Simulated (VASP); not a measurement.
# Mn (P6/mmm) in VASP: notebook

Runs on Mn. Level: PBEsol. Tasks: single point.

Everything below comes from runs of VASP 6.6.1. Logs are shortened: lines on timing, memory, paths and dates and some standing lists are left out, and cuts for length are marked.

### Step 1. The crystal as given

The structure is hexagonal, space group P6/mmm (No. 191). The conventional cell has a = 3.608 Å, b = 3.608 Å, c = 2.363 Å, α = 90.00°, β = 90.00°, γ = 120.00°. Mn (site symmetry -6m2) has 5 Mn at 2.08 to 2.36 Å as nearest neighbours.

The cell was built by a generator and needn't be a form met in nature.

### Step 2. Single point, PBEsol

INCAR reads:

```
PREC     = Accurate       # precision mode
ENCUT    = 520            # plane-wave cutoff, eV
EDIFF    = 1E-6           # SCF threshold, eV
ISMEAR   = 0              # smearing method
SIGMA    = 0.1            # smearing width, eV
LREAL    = F              # projectors in reciprocal space
LASPH    = T              # aspherical terms in the spheres
NELM     = 100            # most SCF steps
ALGO     = Fast           # electronic algorithm
ISIF     = 2              # what is computed and relaxed
LWAVE    = F              # write WAVECAR
LCHARG   = F              # write CHGCAR
GGA      = PS             # functional
NBANDS   = 20             # bands
```

KPOINTS reads:

```
Automatic mesh
0
Gamma
  18 18 24
```

POSCAR reads:

```
Mn
1.0
    3.6076285377      0.0000000000      0.0000000000
   -1.8038142688      3.1242979610      0.0000000000
    0.0000000000      0.0000000000      2.3628751584
Mn
2
Direct
    0.3333333333      0.6666666667      0.0000000000
    0.6666666667      0.3333333333      0.0000000000
```

Potentials or basis: VASP PAW PBE potentials, release 64 (Mn_pv).

Started as:

```sh
cat potpaw_PBE.64/Mn_pv/POTCAR > POTCAR
mpirun -np 1 vasp_std > vasp.out
```

OUTCAR:

```text
PREC = Accurate
   ENCUT = 520
   EDIFF = 1E-6
   ISMEAR = 0
   LREAL = F
   LASPH = T
   NELM = 100
   ISIF = 2
   GGA = PS

 ion  position               nearest neighbor table
   1  0.333  0.667  0.000-   2 2.08   2 2.08   2 2.08   2 3.15   2 3.15   2 3.15   2 3.15   2 3.15
                             2 3.15
   2  0.667  0.333  0.000-   1 2.08   1 2.08   1 2.08   1 3.15   1 3.15   1 3.15   1 3.15   1 3.15
                             1 3.15

  LATTYP: Found a hexagonal cell.
 ALAT       =     3.6076285377
 C/A-ratio  =     0.6549663120

  Lattice vectors:

 A1 = (   3.6076285377,   0.0000000000,   0.0000000000)
 A2 = (  -1.8038142688,   3.1242979610,   0.0000000000)
 A3 = (   0.0000000000,   0.0000000000,   2.3628751584)

Analysis of symmetry for initial positions (statically):
=====================================================================
 Subroutine PRICEL returns:
 Original cell was already a primitive cell.

 Routine SETGRP: Setting up the symmetry group for a
 hexagonal supercell.

 Subroutine GETGRP returns: Found 24 space group operations
 (whereof 24 operations were pure point group operations)
 out of a pool of 24 trial point group operations.

The static configuration has the point symmetry D_6h.

Analysis of symmetry for dynamics (positions and initial velocities):
=====================================================================
 Subroutine PRICEL returns:
 Original cell was already a primitive cell.

 Routine SETGRP: Setting up the symmetry group for a
 hexagonal supercell.

 Subroutine GETGRP returns: Found 24 space group operations
 (whereof 24 operations were pure point group operations)
 out of a pool of 24 trial point group operations.

The dynamic configuration has the point symmetry D_6h.

 Subroutine INISYM returns: Found 24 space group operations
 (whereof 24 operations are pure point group operations),
 and found     1 'primitive' translations

----------------------------------------------------------------------------------------

                                     Primitive cell

  volume of cell :      26.6327

  direct lattice vectors                    reciprocal lattice vectors
     3.607628538  0.000000000  0.000000000     0.277190401  0.160035952  0.000000000
    -1.803814269  3.124297961  0.000000000     0.000000000  0.320071905  0.000000000
     0.000000000  0.000000000  2.362875158     0.000000000  0.000000000  0.423213218

  length of vectors
     3.607628538  3.607628538  2.362875158     0.320071905  0.320071905  0.423213218

  position of ions in fractional coordinates (direct lattice)
     0.333333333  0.666666667  0.000000000
     0.666666667  0.333333333  0.000000000

  ion indices of the primitive-cell ions
   primitive index   ion index
                 1           1
                 2           2

----------------------------------------------------------------------------------------

 KPOINTS: Automatic mesh

Automatic generation of k-mesh.
 Grid dimensions read from file:
 generate k-points for:   18   18   24

 Generating k-lattice:

  Cartesian coordinates                     Fractional coordinates (reciprocal lattice)
     0.015399467  0.008890886  0.000000000     0.055555556  0.000000000  0.000000000
     0.000000000  0.017781772  0.000000000     0.000000000  0.055555556  0.000000000
     0.000000000  0.000000000  0.017633884     0.000000000  0.000000000  0.041666667

  Length of vectors
     0.017781772  0.017781772  0.017633884

  Shift w.r.t. Gamma in fractional coordinates (k-lattice)
     0.000000000  0.000000000  0.000000000

 Subroutine IBZKPT returns following result:
 ===========================================

 Found    481 irreducible k-points:

 Following reciprocal coordinates:
            Coordinates               Weight
  0.000000  0.000000  0.000000      1.000000
  0.055556  0.000000  0.000000      6.000000
  0.111111  0.000000  0.000000      6.000000
  0.166667 -0.000000  0.000000      6.000000
  0.222222  0.000000  0.000000      6.000000
  0.277778  0.000000  0.000000      6.000000
[... 16 lines left out ...]
  0.333333  0.111111  0.000000     12.000000
  0.388889  0.111111  0.000000     12.000000
 [... further k-points ...]
   k-points           NKPTS =    481   k-points in BZ     NKDIM =    481   number of bands    NBANDS=     20
   number of dos      NEDOS =    301   number of ions     NIONS =      2
   total plane-waves  NPLWV =  14112
   dimension x,y,z NGX =    28 NGY =   28 NGZ =   18
   dimension x,y,z NGXF=    56 NGYF=   56 NGZF=   36
   ions per type =               2
   NGX,Y,Z   is equivalent  to a cutoff of  12.90, 12.90, 12.66 a.u.
   NGXF,Y,Z  is equivalent  to a cutoff of  25.81, 25.81, 25.33 a.u.
 SYSTEM =  unknown system
   PREC   = accura    normal or accurate (medium, high low for compatibility)
   ISTART =      0    job   : 0-new  1-cont  2-samecut
   ICHARG =      2    charge: 1-file 2-atom 10-const
   ISPIN  =      1    spin polarized calculation?
   LNONCOLLINEAR =      F non collinear calculations
   LSORBIT =      F    spin-orbit coupling
   LASPH  =      T    aspherical Exc in radial PAW
   ENCUT  =  520.0 eV  38.22 Ry    6.18 a.u.   6.71  6.71  4.39*2*pi/ulx,y,z
   NELM   =    100;   NELMIN=  2; NELMDL= -5     # of ELM steps
   EDIFF  = 0.1E-05   stopping-criterion for ELM
   LREAL  =      F    real-space projection
   EDIFFG = 0.1E-04   stopping-criterion for IOM
   NSW    =      0    number of steps for IOM
   IBRION =     -1    ionic relax: 0-MD 1-quasi-New 2-CG
   NFREE  =      0    steps in history (QN), initial steepest desc. (CG)
   ISIF   =      2    stress and relaxation
   ISYM   =      2    0-nonsym 1-usesym 2-fastsym
   POTIM  = 0.5000    time-step for ionic-motion
   TEBEG  =    0.0;   TEEND  =   0.0 temperature during run
   PSTRESS=    0.0 pullay stress
   NELECT =      26.0000    total number of electrons
   NUPDOWN=      -1.0000    fix difference up-down
   EMIN   =  10.00;   EMAX   =-10.00  energy-range for DOS
   EFERMI =   0.00;   METHOD = LEGACY
   ISMEAR =     0;   SIGMA  =   0.10  broadening in eV -4-tet -1-fermi 0-gaus
   EFERMI_NEDOS =   21; number of points for ismear=-14 and -15
   IALGO  =     68    algorithm
   IMIX   =      4    mixing-type and parameters
     AMIX     =   0.40;   BMIX     =  1.00
     AMIX_MAG =   1.60;   BMIX_MAG =  1.00
  volume/ion in A,a.u.               =      13.32        89.86
  Fermi-wavevector in a.u.,A,eV,Ry     =   1.624031  3.068973 35.885041  2.637476
  Thomas-Fermi vector in A             =   2.717384
   LORBIT       =      0    0 simple, 1 ext, 2 COOP (PROOUT), +10 PAW based schemes
   GGA     = PS    functional components
   LHFCALC =     F    Hartree Fock is set to
   AEXX    =    0.0000 exact exchange contribution
   IVDW    =     0    specifies the selected vdW correction
   LEPSILON=     F    determine dielectric tensor
   LRPA    =     F    only Hartree local field effects (RPA)
 non-spin polarized calculation
 RMM-DIIS sequential band-by-band and
 Gauss-broadening in eV      SIGMA  =   0.10
  energy-cutoff  :      520.00
  volume of cell :       26.63
 maximum number of plane-waves:       738
 NGX is ok and might be reduce to    28

 number of electron      25.9999978 magnetization

 Free energy of the ion-electron system (eV)
  ---------------------------------------------------
  ext. energy  EPLUGINS =         0.00000000
  ---------------------------------------------------
  free energy    TOTEN  =       -17.22742239 eV

  energy without entropy =      -17.21329620  energy(sigma->0) =      -17.22035929

 E-fermi :   7.7948     XC(G=0): -12.5956

 val. band max:        7.7912395383   @ k =   0.2778   0.2222   0.1250
 cond. band min:       7.7982394616   @ k =   0.1667   0.0556   0.5000
 fundamental gap:      0.0069999233
 Fermi energy:         7.7947539929

 k-point     1 :       0.0000    0.0000    0.0000
  band No.  band energies     occupation
      1     -40.7884      2.00000
      2     -40.7884      2.00000
      3     -39.9650      2.00000
      4     -39.6738      2.00000
      5     -39.5930      2.00000
      6     -39.5930      2.00000
[... 12 lines left out ...]
     19      16.6316      0.00000
     20      19.3152      0.00000

 k-point     2 :       0.0556    0.0000    0.0000
  band No.  band energies     occupation
      1     -40.7919      2.00000
      2     -40.7819      2.00000
      3     -39.9631      2.00000
      4     -39.6758      2.00000
      5     -39.5999      2.00000
      6     -39.5892      2.00000
[... 12 lines left out ...]
     19      16.3886      0.00000
     20      19.0100      0.00000

 k-point     3 :       0.1111    0.0000    0.0000
  band No.  band energies     occupation
      1     -40.8021      2.00000
      2     -40.7630      2.00000
      3     -39.9573      2.00000
      4     -39.6817      2.00000
      5     -39.6199      2.00000
      6     -39.5782      2.00000
[... 12 lines left out ...]
     19      15.8128      0.00000
     20      18.8156      0.00000

 k-point     4 :       0.1667   -0.0000    0.0000
  band No.  band energies     occupation
      1     -40.8173      2.00000
      2     -40.7326      2.00000
      3     -39.9479      2.00000
      4     -39.6911      2.00000
      5     -39.6519      2.00000
      6     -39.5616      2.00000
[... 12 lines left out ...]
     19      15.1054      0.00000
     20      18.7617      0.00000

 k-point     5 :       0.2222    0.0000    0.0000
  band No.  band energies     occupation
      1     -40.8355      2.00000
      2     -40.6929      2.00000
      3     -39.9354      2.00000
      4     -39.7038      2.00000
      5     -39.6937      2.00000
      6     -39.5419      2.00000
[... 12 lines left out ...]
     19      14.3639      0.00000
     20      18.7532      0.00000
[... 353 lines left out ...]
      6     -39.5075      2.00000
[... 12 lines left out ...]
     19      12.9711      0.00000
     20      19.5927      0.00000

 k-point    22 :       0.2778    0.1111    0.0000
  band No.  band energies     occupation
      1     -40.8867      2.00000
      2     -40.5647      2.00000
      3     -39.8988      2.00000
      4     -39.8259      2.00000
      5     -39.7408      2.00000
      6     -39.4877      2.00000
[... 12 lines left out ...]
     19      12.3302      0.00000
     20      19.6284      0.00000

 k-point    23 :       0.3333    0.1111    0.0000
  band No.  band energies     occupation
      1     -40.9014      2.00000
      2     -40.5140      2.00000
      3     -39.8822      2.00000
      4     -39.8780      2.00000
      5     -39.7575      2.00000
      6     -39.4719      2.00000
[... 12 lines left out ...]
     19      11.7413      0.00000
     20      19.6296      0.00000

 k-point    24 :       0.3889    0.1111    0.0000
  band No.  band energies     occupation
      1     -40.9109      2.00000
      2     -40.4759      2.00000
      3     -39.9170      2.00000
      4     -39.8684      2.00000
      5     -39.7714      2.00000
      6     -39.4617      2.00000
[... 12 lines left out ...]
     19      11.2562      0.00000
     20      19.6225      0.00000

 [... further k-points ...]

------------------------ aborting loop because EDIFF is reached ----------------------------------------

  FORCE on cell =-STRESS in cart. coord.  units (eV):
  Direction    XX          YY          ZZ          XY          YZ          ZX
  --------------------------------------------------------------------------------------
  -------------------------------------------------------------------------------------
  Total        0.1860174      0.1860174     -0.0108412      0.0000000     -0.0000000      0.0000000
  in kB       11.1904909     11.1904909     -0.6521865      0.0000000     -0.0000000      0.0000000
  external PRESSURE =       7.2429318 kB  Pullay stress =       0.0000000 kB

 VOLUME and BASIS-vectors are now :
 -----------------------------------------------------------------------------
  energy-cutoff  :      520.00
  volume of cell :       26.63
      direct lattice vectors                 reciprocal lattice vectors
     3.607628538  0.000000000  0.000000000     0.277190401  0.160035952  0.000000000
    -1.803814269  3.124297961  0.000000000     0.000000000  0.320071905  0.000000000
     0.000000000  0.000000000  2.362875158     0.000000000  0.000000000  0.423213218

 POSITION                                       TOTAL-FORCE (eV/Angst)
 -----------------------------------------------------------------------------------
     -0.00000      2.08287      0.00000        -0.000000      0.000000     -0.000000
      1.80381      1.04143      0.00000         0.000000     -0.000000      0.000000
 -----------------------------------------------------------------------------------
    total drift:                                0.000000     -0.000000     -0.000000

  FREE ENERGIE OF THE ION-ELECTRON SYSTEM (eV)
  ---------------------------------------------------
  free  energy   TOTEN  =       -17.2274223921 eV

  energy  without entropy=      -17.2132961958  energy(sigma->0) =      -17.22035929
```

It took 3.1 min on 1 thread of Intel Xeon Platinum 8488C (Sapphire Rapids), shared host; peak memory 0.3 GiB.

Results:

```
Free energy            : -17.2274 eV
Pressure               : 0.7 GPa
Band gap on the k mesh : none (metal or under the smearing width)
```

Stress tensor (GPa, compression positive):
```
 1.12  0.00  0.00
 0.00  1.12  0.00
 0.00  0.00 -0.07
```

Caveat: the PAW data sets were made with another functional, which shifts forces and pressure a little; the run has no spin polarisation.

### Step 3. Single point, PBEsol, collinear spin, typed start

This run uses another cell than the first one: it holds 8 atoms, not 2.

INCAR reads:

```
ALGO = Normal
EDIFF = 1E-6
ENCUT = 520
GGA = PS
ISIF = 2
ISMEAR = 0
ISPIN = 2
LASPH = T
LCHARG = T
LELF = T
LMAXMIX = 4
LORBIT = 11
LREAL = F
LVHAR = T
LWAVE = F
MAGMOM = 4 4 4 4 4 4 4 4
NBANDS = 66
NELM = 150
PREC = Accurate
SIGMA = 0.1
```

KPOINTS reads:

```
k-points
0
Gamma
  4 4 4
```

POSCAR reads:

```
Mn
1.0
    4.7264790206      0.0000000000      0.0000000000
    0.0000000000      4.7264790206      0.0000000000
    0.0000000000      0.0000000000      4.7264790206
Mn
8
Direct
    0.5000000000      0.5000000000      0.5000000000
    0.0000000000      0.0000000000      0.0000000000
    0.2500000000      0.0000000000      0.5000000000
    0.5000000000      0.2500000000      0.0000000000
    0.5000000000      0.7500000000      0.0000000000
    0.7500000000      0.0000000000      0.5000000000
    0.0000000000      0.5000000000      0.7500000000
    0.0000000000      0.5000000000      0.2500000000
```

Potentials or basis: VASP PAW PBE potentials, release 64 (Mn_pv).

Started as:

```sh
cat potpaw_PBE.64/Mn_pv/POTCAR > POTCAR
mpirun -np 1 vasp_std > vasp.out
```

Wall time 3.6 min (1 thread of Intel Xeon Platinum 8488C (Sapphire Rapids), shared host); peak memory 0.29 GiB.

Results (log left out):

* Free energy: -74.3011 eV
* Pressure: -38.4 GPa
* Band gap on the k mesh: none (metal or under the smearing width)
* Net moment: 7.77 μB per cell
* Site moments: Mn +1.29, +0.86 μB
* Valence electrons inside the program's atomic spheres: Mn 11.67, 11.66

Levels at points of the mesh, in eV from the Fermi level:
Spin up:
| k point | band 52 | band 53 | band 54 | band 55 | band 56 | band 57 | band 58 | band 59 | band 60 | band 61 |
| --- | --- | --- | --- | --- | --- | --- | --- | --- | --- | --- |
| (0.00, 0.00, 0.00) | -0.40 | -0.08 | -0.08 | -0.08 | 0.02 | 0.02 | 0.02 | 0.02 | 0.58 | 0.58 |
| (0.50, 0.00, 0.00) | -0.58 | -0.56 | -0.56 | -0.21 | -0.21 | 0.31 | 0.31 | 0.36 | 0.36 | 0.46 |
| (0.50, 0.50, 0.00) | -0.27 | -0.20 | -0.20 | -0.11 | -0.10 | 0.07 | 0.07 | 0.38 | 0.38 | 0.44 |
| (0.50, 0.50, 0.50) | -0.37 | -0.37 | -0.37 | 0.29 | 0.29 | 0.29 | 0.29 | 0.29 | 0.29 | 0.52 |
Spin down:
```
           k point  band 45  band 46  band 47  band 48  band 49  band 50  band 51  band 52
(0.00, 0.00, 0.00)    -0.83    -0.83     0.04     0.04     0.04     0.58     0.58     0.58
(0.50, 0.00, 0.00)    -0.63    -0.63    -0.33    -0.33     0.14     0.14     0.38     0.38
(0.50, 0.50, 0.00)    -0.40    -0.16    -0.16    -0.09    -0.06    -0.06     0.07     0.32
(0.50, 0.50, 0.50)    -0.99    -0.99    -0.99    -0.99     0.52     0.52     0.52     0.52
```

Caveat: the pressure on the cell as given is tens of GPa; the PAW data sets were made with another functional, which shifts forces and pressure a little; the moment fell far below its start of 4 μB, so a state of higher moment may lie lower in energy.
